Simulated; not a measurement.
Method: DFT PBE, scalar-relativistic, plane waves, PAW. All cells share a 420 eV cutoff and Γ-centred k meshes spaced at most about 0.3 Å⁻¹ (about 0.25 or finer for metals, 2π included). No spin polarisation.

These are static total energies at zero pressure.

Question: Which of these relaxed structures of SnTeO₄ is the lowest in energy?
A.

```cif
data_structure
_symmetry_space_group_name_H-M 'P2_1'
_symmetry_Int_Tables_number 4
_cell_length_a 4.4198
_cell_length_b 7.1912
_cell_length_c 6.1312
_cell_angle_alpha 90.000
_cell_angle_beta 104.297
_cell_angle_gamma 90.000
_cell_volume 188.84
loop_
_atom_site_label
_atom_site_type_symbol
_atom_site_symmetry_multiplicity
_atom_site_Wyckoff_symbol
_atom_site_fract_x
_atom_site_fract_y
_atom_site_fract_z
_atom_site_occupancy
Sn1 Sn 2 a 0.08402 0.70549 0.46212 1
Te1 Te 2 a 0.50932 0.02176 0.91587 1
O1 O 2 a 0.38599 0.78289 0.77488 1
O2 O 2 a 0.50329 0.16731 0.64839 1
O3 O 2 a 0.91393 0.60694 0.12717 1
O4 O 2 a 0.94894 0.96564 0.37988 1
```

B.

```cif
data_structure
_symmetry_space_group_name_H-M 'P4/mmm'
_symmetry_Int_Tables_number 123
_cell_length_a 3.7092
_cell_length_b 3.7092
_cell_length_c 5.3121
_cell_angle_alpha 90.000
_cell_angle_beta 90.000
_cell_angle_gamma 90.000
_cell_volume 73.09
loop_
_atom_site_label
_atom_site_type_symbol
_atom_site_symmetry_multiplicity
_atom_site_Wyckoff_symbol
_atom_site_fract_x
_atom_site_fract_y
_atom_site_fract_z
_atom_site_occupancy
Sn1 Sn 1 d 0.50000 0.50000 0.50000 1
Te1 Te 1 a 0.00000 0.00000 0.00000 1
O1 O 4 i 0.50000 0.00000 0.73975 1
```

C.

```cif
data_structure
_symmetry_space_group_name_H-M 'P4/mmm'
_symmetry_Int_Tables_number 123
_cell_length_a 3.1899
_cell_length_b 3.1899
_cell_length_c 6.6644
_cell_angle_alpha 90.000
_cell_angle_beta 90.000
_cell_angle_gamma 90.000
_cell_volume 67.81
loop_
_atom_site_label
_atom_site_type_symbol
_atom_site_symmetry_multiplicity
_atom_site_Wyckoff_symbol
_atom_site_fract_x
_atom_site_fract_y
_atom_site_fract_z
_atom_site_occupancy
Sn1 Sn 1 d 0.50000 0.50000 0.50000 1
Te1 Te 1 a 0.00000 0.00000 0.00000 1
O1 O 2 h 0.50000 0.50000 0.17048 1
O2 O 2 g 0.00000 0.00000 0.66505 1
```

D.

```cif
data_structure
_symmetry_space_group_name_H-M 'I422'
_symmetry_Int_Tables_number 97
_cell_length_a 5.0817
_cell_length_b 5.0817
_cell_length_c 5.7347
_cell_angle_alpha 90.000
_cell_angle_beta 90.000
_cell_angle_gamma 90.000
_cell_volume 148.09
loop_
_atom_site_label
_atom_site_type_symbol
_atom_site_symmetry_multiplicity
_atom_site_Wyckoff_symbol
_atom_site_fract_x
_atom_site_fract_y
_atom_site_fract_z
_atom_site_occupancy
Sn1 Sn 2 a 0.00000 0.00000 0.00000 1
Te1 Te 2 b 0.00000 0.00000 0.50000 1
O1 O 8 j 0.20369 0.70369 0.25000 1
```

Answer: A. The next of these, B, lies 185 meV/atom higher. Forms: A P2_1; B P4/mmm; D I422; C P4/mmm. Counting O atoms around Sn and Te (those within 1.25 times the shortest such distance or 1.15 times the sum of covalent radii; a plus sign parts nearer from farther groups): A has Sn 5, Te 3; B has Sn 8, Te 8; D has Sn 8, Te 8; C has Sn 2+8, Te 2+8. Origin: A, invented, then shaken at random and relaxed again; B, C and D, invented. Shaken at random and relaxed again, B falls into A, 185 meV/atom lower, so it is a saddle point or a shallow minimum.

No dispersion correction is applied, so the spacing and binding between layers, chains or molecules are poorly described (P2_1), and this can change margins and order among such cells. These runs have no spin–orbit coupling, which can matter for Te. Cells without such a test can be saddle points. Some types were kept out of the candidates beforehand, so the set may lack a known form.
